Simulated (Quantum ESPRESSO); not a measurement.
Runs of Quantum ESPRESSO 7.5 on TiO. Symmetry: P4_2/mmc, No. 131, tetragonal system. Conventional cell: a = 3.631 Å, b = 3.631 Å, c = 4.520 Å, α = 90.00°, β = 90.00°, γ = 90.00°. Ti (site symmetry mmm) is surrounded by 4 O at 2.14 Å. O (site symmetry -4m2) has 4 Ti at 2.14 Å and 2 O at 2.26 Å as nearest neighbours. The cell comes from a database or a generator and needn't be the stable form of this composition.

| spin | fixed moment (μB) | moments locked | magnetic state asked for | gap on the mesh (eV) | pressure (GPa) | moment (μB) |
| --- | --- | --- | --- | --- | --- | --- |
| collinear, antiferromagnetic start | - | none | afm | none | -10.5 | 0.00 |
| collinear, zero start | 0.0 | total | nm_spin | - | -17.0 | 0.00 |
| off | - | none | nm | none | -17.0 | - |
| collinear, ferromagnetic start | - | none | fm | none | -17.0 | 0.00 |
| collinear, ferrimagnetic start | - | none | ferri | none | (a) | 0.00 |

Alike in all rows: task single point; level PBE+U; potentials or basis GBRV 1.5 PBE; Ti d U = 2 eV; cell as given; k mesh 5 × 5 × 4; cutoff (eV) 612; smearing gaussian 0.05 eV.

Q: Estimate the missing entries.

A: (a) -10.6.

Caveats: the total moment is fixed, so each spin has its own Fermi level (some runs); U without spin polarisation on a metal has little footing (some runs).

A gap of «none» marks a metal or a gap under the smearing width.

Timing: 5 timed runs behind this (PBE+U single point; inputs of 4 atoms) took 12 to 59 s of wall time each (median 36 s), on 2 MPI ranks of Arm Neoverse V2. Launch command of the longest: `OMP_NUM_THREADS=1 mpirun -n 2 pw.x -nk 2 -in pw.in > pw.out`. The hosts were shared with other jobs.
